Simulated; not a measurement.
# YS: a short molecular-dynamics run

A trajectory of YS, a distorted structure with 16 atoms that was not relaxed first: 40 steps of 0.5 fs under a Nosé-Hoover thermostat at 300 K.

All numbers below are computed with an electronic-structure code (DFT PBE, plane waves, PAW, scalar-relativistic, no spin polarisation).

## Step 1: The starting structure

The cell holds 16 atoms (S8Y8): a = 7.682 Å, b = 8.817 Å, c = 7.709 Å, α = 63.60°, β = 61.19°, γ = 104.69°.

As a file:

```cif
data_structure
_symmetry_space_group_name_H-M 'P 1'
_symmetry_Int_Tables_number 1
_cell_length_a 7.6825
_cell_length_b 8.8171
_cell_length_c 7.7090
_cell_angle_alpha 63.600
_cell_angle_beta 61.193
_cell_angle_gamma 104.686
_cell_volume 329.10
loop_
_atom_site_label
_atom_site_type_symbol
_atom_site_fract_x
_atom_site_fract_y
_atom_site_fract_z
_atom_site_occupancy
Y1 Y 0.50238 0.25595 0.13136 1
Y2 Y 0.49382 0.24082 0.62607 1
Y3 Y 0.98505 0.74681 0.37722 1
Y4 Y 0.99025 0.74472 0.88439 1
Y5 Y 0.99488 0.22227 0.12419 1
Y6 Y 0.97358 0.25423 0.60703 1
Y7 Y 0.51461 0.75713 0.36957 1
Y8 Y 0.51269 0.76561 0.87130 1
S1 S 0.99079 0.99850 0.00180 1
S2 S 0.98636 0.00097 0.51852 1
S3 S 0.49982 0.49660 0.23673 1
S4 S 0.51420 0.50105 0.75027 1
S5 S 0.48868 0.98630 0.01642 1
S6 S 0.50671 0.03022 0.49050 1
S7 S 0.02314 0.50853 0.22823 1
S8 S 0.99211 0.48385 0.75164 1
```

## Step 2: Molecular dynamics

Input file input.yaml:

```yaml
crystal:
  lattice:
    - [-0.132343, 5.475347, 5.387328]
    - [8.344076, -2.847711, -0.088478]
    - [5.473539, 5.427886, -0.084882]
  atoms:
    - { symbol: "Y", position: [0.502378, 0.25595, 0.131357] }
    - { symbol: "Y", position: [0.493822, 0.240822, 0.626072] }
    - { symbol: "Y", position: [0.985052, 0.746808, 0.377215] }
    - { symbol: "Y", position: [0.990247, 0.744719, 0.884388] }
    - { symbol: "Y", position: [0.994881, 0.222271, 0.124191] }
    - { symbol: "Y", position: [0.973577, 0.254228, 0.607034] }
    - { symbol: "Y", position: [0.514609, 0.757132, 0.369567] }
    - { symbol: "Y", position: [0.512692, 0.765606, 0.871303] }
    - { symbol: S, position: [0.990795, 0.998502, 0.001796] }
    - { symbol: S, position: [0.986361, 0.000965, 0.518523] }
    - { symbol: S, position: [0.499817, 0.496597, 0.236734] }
    - { symbol: S, position: [0.514198, 0.501054, 0.750274] }
    - { symbol: S, position: [0.488683, 0.986302, 0.016424] }
    - { symbol: S, position: [0.50671, 0.030219, 0.490502] }
    - { symbol: S, position: [0.023142, 0.508529, 0.228227] }
    - { symbol: S, position: [0.992106, 0.483854, 0.751641] }
kpoints:
  mp_grid: { grid: [3, 3, 3] }
magnetization:
  spin_polarized: false
scf:
  occupations: { method: fermi_dirac, width: 0.1 }
hamiltonian:
  pseudopotentials: { kind: paw }
  xc: pbe
basis:
  ecutwfc: 420
md:
  timestep: 0.5
  n_steps: 40
  ensemble: nvt_nose_hoover
  temperature: 300.0
  initial_velocities: maxwell_boltzmann
  seed: 210389
```

Command:

```sh
dft run input.yaml --threads 2 --pin off --max-ram 2560MiB --backend cpu --events-out ev --progress --plain --runs-dir out
```

**Question.** What will these runs give? Wanted: temperature, first and last step; temperature, second half; potential energy, second half; largest change of the conserved energy; mean square displacement, second half.

The runs gave:

```
                              quantity                          value
                                length             40 steps of 0.5 fs
      temperature, first and last step                  300 and 691 K
              temperature, second half  mean 583 K, from 461 to 691 K
         potential energy, second half    -35 meV/atom from the start
largest change of the conserved energy                  0.01 meV/atom
 mean square displacement, second half            S 0.006, Y 0.003 Å²
```

Against a set 300 K the second half averages 583 K, going from 461 to 691 K over that half; the potential energy of that half lies 35 meV/atom under the start, so the atoms have moved to lower-lying arrangements, and the energy set free heats the cell. The conserved energy strays from its start by at most 0.01 meV/atom, under 0.1 % of the mean kinetic energy, so a step of 0.5 fs is short enough over this time. No atom gets farther than 0.15 Å from its start, with the drift of the whole removed, against a typical distance of 2.6 Å between sites at the start. A run of 20 fs with 16 atoms shows the motion but fixes no equilibrium value.

Cost: the run behind this (16 atoms in its input) took 7.6 min of wall time on 2 threads of Arm Neoverse V1. The host was shared with other jobs. The program was a development build.
